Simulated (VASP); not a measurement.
**K2Te in VASP: a PBE single point**

What does VASP give for K2Te (antifluorite), strained and with displaced atoms, the cell held fixed? Runs: PBE. The results are then set beside those of the unnamed code for the same cell.

Program: VASP 6.6.1. PAW datasets, plane waves. No spin polarisation and no zero-point or thermal motion.

## 1. Starting point

It is triclinic, P1 (No. 1); a = 5.722 Å, b = 5.771 Å, c = 5.795 Å, α = 62.9°, β = 60.4°, γ = 61.3° in the conventional setting, 46.59 Å³ an atom. Near Te stand 8 K at 3.38–3.75 Å; near K stand 4 Te at 3.38–3.75 Å; near K stand 4 Te at 3.55–3.61 Å and 4 K at 4.04–4.07 Å.

As a file:

```cif
data_structure
_symmetry_space_group_name_H-M 'P 1'
_symmetry_Int_Tables_number 1
_cell_length_a 6.0316
_cell_length_b 5.7947
_cell_length_c 5.7952
_cell_angle_alpha 59.172
_cell_angle_beta 59.308
_cell_angle_gamma 58.374
_cell_volume 139.78
loop_
_atom_site_label
_atom_site_type_symbol
_atom_site_fract_x
_atom_site_fract_y
_atom_site_fract_z
_atom_site_occupancy
Te1 Te 0.01010 0.00440 0.98790 1
K1 K 0.23710 0.25620 0.26780 1
K2 K 0.74710 0.77980 0.74250 1
```

## 2. Single point with PBE

File INCAR:

```
ENCUT = 520.000000
SIGMA = 0.020000
EDIFF = 1.00e-07
GGA = PE
PREC = Accurate
IBRION = -1
ISIF = 2
ISMEAR = -1
NBANDS = 19
NELM = 120
NSW = 0
LASPH = .TRUE.
LCHARG = .FALSE.
LWAVE = .FALSE.
LREAL = .FALSE.
```

File KPOINTS:

```
KPOINTS created by Atomic Simulation Environment
0
Gamma
4 4 4
0 0 0
```

File POSCAR:

```
Te K
 1.0000000000000000
    -0.0126000000000000    4.2356999999999996    4.2941000000000003
     4.0289000000000001    0.1183000000000000    4.1631999999999998
     4.0591999999999997    4.1352000000000002    0.0879000000000000
 Te  K
   1   2
Cartesian
  4.0276835799999997  4.1284651700000001  0.1485249000000000
  2.1162704799999998  2.1419994899999999  2.1082825700000001
  6.1462787600000004  6.3271278100000004  6.5198512200000005
```

The run uses the recommended PBE PAW datasets (24 valence electrons a neutral cell).

Started as:

```sh
$ mpirun -np 1 vasp_std
```

Printed to the terminal (iteration lines stand in OSZICAR):

```text
POSCAR found type information on POSCAR TeK
 POSCAR found :  2 types and       3 ions
 LDA part: xc-table for (Slater+PW92), standard interpolation
 POSCAR, INCAR and KPOINTS ok, starting setup
 FFT: planning ... GRIDC
 FFT: planning ... GRID_SOFT
 FFT: planning ... GRID
 WAVECAR not read
 entering main loop
```

OSZICAR:

```text
N       E                     dE             d eps       ncg     rms          rms(c)
DAV:   1     0.148804486291E+03    0.14880E+03   -0.10218E+04  1368   0.103E+03
DAV:   2     0.278951653927E+01   -0.14601E+03   -0.14273E+03  1481   0.284E+02
DAV:   3    -0.860021158002E+01   -0.11390E+02   -0.11355E+02  2466   0.622E+01
DAV:   4    -0.893613687205E+01   -0.33593E+00   -0.33574E+00  1927   0.101E+01
DAV:   5    -0.895666684058E+01   -0.20530E-01   -0.20529E-01  2056   0.160E+00    0.446E+00
DAV:   6    -0.836654038737E+01    0.59013E+00   -0.11634E+00  1515   0.284E+00    0.349E+00
DAV:   7    -0.827253141906E+01    0.94009E-01   -0.75752E-01  1658   0.228E+00    0.190E+00
DAV:   8    -0.829574533387E+01   -0.23214E-01   -0.11058E-01  1648   0.129E+00    0.402E-01
DAV:   9    -0.829431429690E+01    0.14310E-02   -0.18753E-02  1792   0.398E-01    0.198E-01
DAV:  10    -0.829734264384E+01   -0.30283E-02   -0.44904E-03  1542   0.216E-01    0.795E-02
DAV:  11    -0.829826286432E+01   -0.92022E-03   -0.31588E-03  1574   0.178E-01    0.291E-02
DAV:  12    -0.829833628543E+01   -0.73421E-04   -0.18881E-04  1861   0.430E-02    0.241E-02
DAV:  13    -0.829841253429E+01   -0.76249E-04   -0.22125E-04  1527   0.415E-02    0.772E-03
DAV:  14    -0.829841308255E+01   -0.54826E-06   -0.29290E-06  1869   0.726E-03    0.554E-03
DAV:  15    -0.829841432031E+01   -0.12378E-05   -0.25617E-06  1563   0.706E-03    0.247E-03
DAV:  16    -0.829841416133E+01    0.15898E-06   -0.47310E-07  1287   0.234E-03    0.912E-04
DAV:  17    -0.829841420654E+01   -0.45209E-07   -0.46680E-08  1311   0.110E-03
   1 F= -.82984142E+01 E0= -.82984142E+01  d E =-.172072E-11
```

From OUTCAR:

```text
k-points           NKPTS =     36   k-points in BZ     NKDIM =     36   number of bands    NBANDS=     19

   NELECT =      24.0000    total number of electrons

   dimension x,y,z NGX =    48 NGY =   48 NGZ =   48
   dimension x,y,z NGXF=    96 NGYF=   96 NGZF=   96

  energy-cutoff  :      520.00
  volume of cell :      139.78
      direct lattice vectors                 reciprocal lattice vectors
    -0.012600000  4.235700000  4.294100000    -0.123091757  0.118368877  0.115757432
     4.028900000  0.118300000  4.163200000     0.124375084 -0.124711866  0.123380726
     4.059200000  4.135200000  0.087900000     0.122525194  0.124148375 -0.122100429

 k-points in reciprocal lattice and weights: KPOINTS created by Atomic Simulation Env
   0.00000000  0.00000000  0.00000000       0.016
   0.25000000  0.00000000  0.00000000       0.031
   0.50000000  0.00000000  0.00000000       0.016
   0.00000000  0.25000000 -0.00000000       0.031
   0.25000000  0.25000000  0.00000000       0.031
   0.50000000  0.25000000  0.00000000       0.031
  -0.25000000  0.25000000 -0.00000000       0.031
   0.00000000  0.50000000 -0.00000000       0.016
[... 28 more k-points ...]

 E-fermi :   0.2986

 k-point     1 :       0.0000    0.0000    0.0000
  band No.  band energies     occupation
      1     -29.8764      2.00000
      2     -29.8423      2.00000
      3     -13.4350      2.00000
      4     -13.4136      2.00000
      5     -13.3974      2.00000
      6     -13.3172      2.00000
      7     -13.3133      2.00000
      8     -13.3104      2.00000
      9      -8.7618      2.00000
     10      -0.3342      2.00000
     11      -0.3101      2.00000
     12      -0.2509      2.00000
     13       1.8636      0.00000
     14       4.6707      0.00000
     15       4.7736      0.00000
     16       5.8714      0.00000
     17       6.1743      0.00000
     18       6.2784      0.00000
     19       6.5073      0.00000

 k-point     2 :       0.2500    0.0000    0.0000
  band No.  band energies     occupation
      1     -29.8742      2.00000
      2     -29.8444      2.00000
      3     -13.4231      2.00000
      4     -13.4031      2.00000
      5     -13.3911      2.00000
      6     -13.3417      2.00000
      7     -13.3277      2.00000
      8     -13.3211      2.00000
      9      -8.7088      2.00000
     10      -0.7163      2.00000
     11      -0.2814      2.00000
     12      -0.2624      2.00000
     13       2.8189      0.00000
     14       4.6968      0.00000
     15       4.7257      0.00000
     16       5.2580      0.00000
     17       5.8506      0.00000
     18       6.0929      0.00000
     19       6.2916      0.00000

 k-point     3 :       0.5000    0.0000    0.0000
  band No.  band energies     occupation
      1     -29.8715      2.00000
      2     -29.8468      2.00000
      3     -13.4015      2.00000
      4     -13.3885      2.00000
      5     -13.3806      2.00000
      6     -13.3726      2.00000
      7     -13.3522      2.00000
      8     -13.3332      2.00000
      9      -8.6561      2.00000
     10      -0.9683      2.00000
     11      -0.2565      2.00000
     12      -0.2447      2.00000
     13       3.6479      0.00000
     14       4.4015      0.00000
     15       4.6935      0.00000
     16       4.8195      0.00000
     17       6.2602      0.00000
     18       6.3682      0.00000
     19       6.5225      0.00000

 k-point     4 :       0.0000    0.2500   -0.0000
  band No.  band energies     occupation
      1     -29.8742      2.00000
      2     -29.8443      2.00000
      3     -13.4214      2.00000
      4     -13.4017      2.00000
      5     -13.3944      2.00000
      6     -13.3417      2.00000
      7     -13.3278      2.00000
      8     -13.3251      2.00000
      9      -8.7012      2.00000
     10      -0.6791      2.00000
     11      -0.3250      2.00000
     12      -0.2823      2.00000
     13       2.8338      0.00000
     14       4.5716      0.00000
     15       4.7233      0.00000
     16       5.4251      0.00000
     17       5.9507      0.00000
     18       5.9939      0.00000
     19       6.2274      0.00000

 k-point     5 :       0.2500    0.2500    0.0000
  band No.  band energies     occupation
      1     -29.8742      2.00000
      2     -29.8442      2.00000
      3     -13.4453      2.00000
      4     -13.4223      2.00000
      5     -13.3990      2.00000
      6     -13.3369      2.00000
      7     -13.3104      2.00000
      8     -13.3028      2.00000
      9      -8.6840      2.00000
     10      -0.7846      2.00000
     11      -0.3014      2.00000
     12      -0.2491      2.00000
     13       3.0293      0.00000
     14       4.1122      0.00000
     15       4.8420      0.00000
     16       5.1294      0.00000
     17       6.3306      0.00000
     18       6.4076      0.00000
     19       6.5373      0.00000

 k-point     6 :       0.5000    0.2500    0.0000
  band No.  band energies     occupation
      1     -29.8720      2.00000
      2     -29.8463      2.00000
      3     -13.4439      2.00000
      4     -13.4302      2.00000
      5     -13.4136      2.00000
      6     -13.3301      2.00000
      7     -13.3179      2.00000
      8     -13.3002      2.00000
      9      -8.6327      2.00000
     10      -0.8727      2.00000
     11      -0.4354      2.00000
     12      -0.2657      2.00000
     13       3.3738      0.00000
     14       4.3469      0.00000
     15       4.9138      0.00000
     16       5.2443      0.00000
     17       5.9270      0.00000
     18       6.1667      0.00000
     19       6.6559      0.00000

 k-point     7 :      -0.2500    0.2500   -0.0000
  band No.  band energies     occupation
      1     -29.8720      2.00000
      2     -29.8463      2.00000
      3     -13.4304      2.00000
      4     -13.4011      2.00000
      5     -13.3827      2.00000
      6     -13.3699      2.00000
      7     -13.3493      2.00000
      8     -13.2981      2.00000
      9      -8.6498      2.00000
     10      -0.7701      2.00000
     11      -0.5195      2.00000
     12      -0.2559      2.00000
     13       3.6752      0.00000
     14       4.2389      0.00000
     15       4.7625      0.00000
     16       5.0577      0.00000
     17       5.8280      0.00000
     18       5.8807      0.00000
     19       6.9174      0.00000

 k-point     8 :       0.0000    0.5000   -0.0000
  band No.  band energies     occupation
      1     -29.8716      2.00000
      2     -29.8466      2.00000
      3     -13.4037      2.00000
      4     -13.3853      2.00000
      5     -13.3800      2.00000
      6     -13.3714      2.00000
      7     -13.3542      2.00000
      8     -13.3423      2.00000
      9      -8.6415      2.00000
     10      -0.9221      2.00000
     11      -0.3209      2.00000
     12      -0.2562      2.00000
     13       3.6162      0.00000
     14       4.3403      0.00000
     15       4.5442      0.00000
     16       4.7538      0.00000
     17       6.4436      0.00000
     18       6.4564      0.00000
     19       6.5824      0.00000

 k-point     9 :       0.2500    0.5000    0.0000
  band No.  band energies     occupation
      1     -29.8720      2.00000
      2     -29.8462      2.00000
      3     -13.4425      2.00000
      4     -13.4317      2.00000
      5     -13.4144      2.00000
      6     -13.3305      2.00000
      7     -13.3184      2.00000
      8     -13.3025      2.00000
      9      -8.6252      2.00000
     10      -0.8786      2.00000
     11      -0.4268      2.00000
     12      -0.2738      2.00000
     13       3.3418      0.00000
     14       4.3446      0.00000
     15       4.7589      0.00000
     16       5.1691      0.00000
     17       6.1062      0.00000
     18       6.1867      0.00000
     19       6.8041      0.00000

 k-point    10 :       0.5000    0.5000    0.0000
  band No.  band energies     occupation
      1     -29.8724      2.00000
      2     -29.8457      2.00000
      3     -13.4674      2.00000
      4     -13.4550      2.00000
      5     -13.4320      2.00000
      6     -13.3084      2.00000
      7     -13.2982      2.00000
      8     -13.2822      2.00000
      9      -8.6086      2.00000
     10      -1.0364      2.00000
     11      -0.2867      2.00000
     12      -0.2374      2.00000
     13       2.8666      0.00000
     14       4.0523      0.00000
     15       5.6497      0.00000
     16       5.8505      0.00000
     17       6.3291      0.00000
     18       6.3923      0.00000
     19       6.4803      0.00000

[... the tables of k-points 11 to 36 left out ...]

  Total        0.2613040      0.0787620     -0.0907970      0.1548349     -0.4207366     -0.0644031
  in kB        2.9951894      0.9028072     -1.0407578      1.7747902     -4.8226806     -0.7382187
  external PRESSURE =       0.9524129 kB  Pullay stress =       0.0000000 kB

 POSITION                                       TOTAL-FORCE (eV/Angst)
 -----------------------------------------------------------------------------------
      4.02768      4.12847      0.14852         0.221067      0.039539     -0.046832
      2.11627      2.14200      2.10828        -0.189023     -0.070920      0.127643
      6.14628      6.32713      6.51985        -0.032044      0.031381     -0.080811
 -----------------------------------------------------------------------------------
    total drift:                               -0.000137     -0.000053      0.000005

  FREE ENERGIE OF THE ION-ELECTRON SYSTEM (eV)
  ---------------------------------------------------
  free  energy   TOTEN  =        -8.2984142065 eV

  energy  without entropy=       -8.2984142065  energy(sigma->0) =       -8.29841421
```

Hardware: 1 MPI rank of Intel Xeon Platinum 8488C, shared host.

Gap with PBE: 2.07 eV, valence top at (0.00, 0.00, 0.50), conduction bottom at Γ among the points of the k mesh. Least direct gap: 2.11 eV. The pressure is 0.10 GPa, and the largest force is 0.239 eV/Å, on atom 2 (K).

## 3. Summary

```
level  gap (eV)  pressure (GPa)  largest force (eV/Å)  unnamed: gap (eV)  unnamed: pressure (GPa)  unnamed: force (eV/Å)
  PBE     2.07*            0.10                 0.239              2.07                    0.07                 0.237
```

A star marks a gap among the mesh's points alone.

What this shows: Spin-orbit coupling is left out, though the cell holds Te (Z = 52); in an element this heavy it can shift bands and gaps by tenths of an eV. Forces up to 0.24 eV/Å (PBE) show atoms off their equilibrium places at that level. Each program uses its own PAW datasets and cutoff. VASP's cell holds 24 valence electrons and the unnamed code's 34.

Timing: the PBE single point behind this (3 atoms in its input) took 2.3 min (wall time) on one MPI rank of Intel Xeon Platinum 8488C. The machine was shared with other jobs, which can slow a run.
